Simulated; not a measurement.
## MnSi (P2_13) at 2 levels of theory

One geometry, relaxed with PBE; plane waves with PAW potentials, scalar-relativistic. Collinear spin, ending at 3.9 μB a primitive cell. Gaps are the least over mesh and band path; pressure is positive in compression.

```cif
data_structure
_symmetry_space_group_name_H-M 'P 1'
_symmetry_Int_Tables_number 1
_cell_length_a 4.5177
_cell_length_b 4.5177
_cell_length_c 4.5177
_cell_angle_alpha 90.000
_cell_angle_beta 90.000
_cell_angle_gamma 90.000
_cell_volume 92.21
loop_
_atom_site_label
_atom_site_type_symbol
_atom_site_fract_x
_atom_site_fract_y
_atom_site_fract_z
_atom_site_occupancy
Mn1 Mn 0.13641 0.13641 0.13641 1
Mn2 Mn 0.86359 0.63641 0.36359 1
Mn3 Mn 0.36359 0.86359 0.63641 1
Mn4 Mn 0.63641 0.36359 0.86359 1
Si1 Si 0.84518 0.84518 0.84518 1
Si2 Si 0.15482 0.34518 0.65482 1
Si3 Si 0.65482 0.15482 0.34518 1
Si4 Si 0.34518 0.65482 0.15482 1
```

```
level  cutoff (eV)  k mesh  gap (eV)  pressure (GPa)  largest moment (μB)
  PBE          420   8×8×8         0             0.0                 0.99
```

What comes out on the same cell with r2SCAN?

| level | cutoff (eV) | k mesh | gap (eV) | pressure (GPa) | largest moment (μB) |
| --- | --- | --- | --- | --- | --- |
| r2SCAN | 500 | 8×8×8 | 0 | 5.7 | 2.13 |

The state reached may not be the lowest one.

The cell was reached from a generator's guess, though it ends in a space group that the part of the Crystallography Open Database at hand lists for this formula.

Cost: 4 of the runs behind this (inputs of 8 atoms) took 21 s to 5.9 min of wall time each, on one thread of Intel Xeon 6975P-C (Granite Rapids). For example: PBE cell relaxation (2 runs), 21 to 81 s each; r2SCAN single point, 5.9 min. Launch command: `dft run input.yaml --threads 1 --pin off --max-ram 2560MiB --backend cpu --events-out ev --progress --plain --runs-dir out`. This isn't a like-for-like benchmark. The hosts were shared, and the program was a development build.
